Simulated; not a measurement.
All cells: G0W0@PBE, full frequency by contour deformation, all-electron datasets in plane waves (scalar-relativistic, Gaussian nuclei); response cutoff 200 eV, empty bands to 200 eV, primitive cells on a 4×4×4 mesh, no spin-orbit coupling. Band edges are those of the mesh. The mesh is coarse, the sums aren't at the basis limit and many cells are compressed or hypothetical, so the values aren't those of the ambient crystals.

Question: Order these cells by the G0W0 correction to the gap between the Kohn-Sham band edges, largest first.
A. TiO₂ (Fm-3m), 3 atoms, 8.4 Å³ an atom
B. BAs (F-43m), 2 atoms, 13.3 Å³ an atom
C. AlAs (F-43m), 2 atoms, 22.0 Å³ an atom

Answer: A (1.27 eV), C (0.70 eV), B (0.58 eV).

Model cells at fixed atoms, which needn't be the relaxed known crystals. The mesh overscreens BAs, AlAs strongly, which shrinks the G0W0 correction.
